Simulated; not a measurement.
Level of theory: DFT PBE, scalar-relativistic, plane waves, PAW, and for the lanthanide a 4f-in-core norm-conserving potential. Settings: cutoff 660 eV, Γ-centred meshes spaced at most about 0.3 Å⁻¹, and about 0.25 Å⁻¹ or finer for metals (2π included), Gaussian smearing. No spin polarisation.

These are static total energies at zero pressure.

Two forms of Pr2F3 were relaxed alike.

1.

```
Pr F
1.0
     3.81946    0.00000    0.00000
    -1.90973    3.30775    0.00000
     0.00000    0.00000    6.92739
Pr F
2 3
Direct
  0.66667 0.33333 0.78460
  0.33333 0.66667 0.21540
  0.66667 0.33333 0.39659
  0.33333 0.66667 0.60341
  0.00000 0.00000 0.00000
```

2.

```
Pr F
1.0
     3.78565    0.00000    0.00000
     0.00000    3.78565    0.00000
     0.00000    0.00000    6.43446
Pr F
2 3
Direct
  0.50000 0.00000 0.23833
  0.00000 0.50000 0.76167
  0.00000 0.50000 0.38249
  0.50000 0.00000 0.61751
  0.50000 0.50000 0.00000
```

Problem. Which would you expect to be lower, and how large is the difference?

Solution. Cell 2 is lower, by 105 meV/atom. Cell 1 has the La2O3 (A sesquioxide) type, space group P-3m1 (No. 164), 17.5 Å³/atom and no gap on its mesh; cell 2 has space group P-4m2 (No. 115), 18.4 Å³/atom and no gap. Counting F atoms around Pr (those within 1.25 times the shortest such distance or 1.15 times the sum of covalent radii, 1.27 where that leaves under three; a plus sign parts nearer from farther groups), cell 1 has Pr 7 and cell 2 has Pr 3+4. The lower one is the more open, so pressure narrows the difference. Both come from invented guesses.

In P-3m1, P-4m2 an odd number of valence electrons (the lanthanide is held trivalent, its 4f shell in the core) allows no gap without spin; another valence of the lanthanide, a larger cell or a magnetic state could open one. A magnetic state wasn't ruled out in cells without spin, among them P-3m1, P-4m2. Cells relaxed within their symmetry can be saddle points.

The lanthanide is trivalent by construction, without f bands, f moments or other valences.
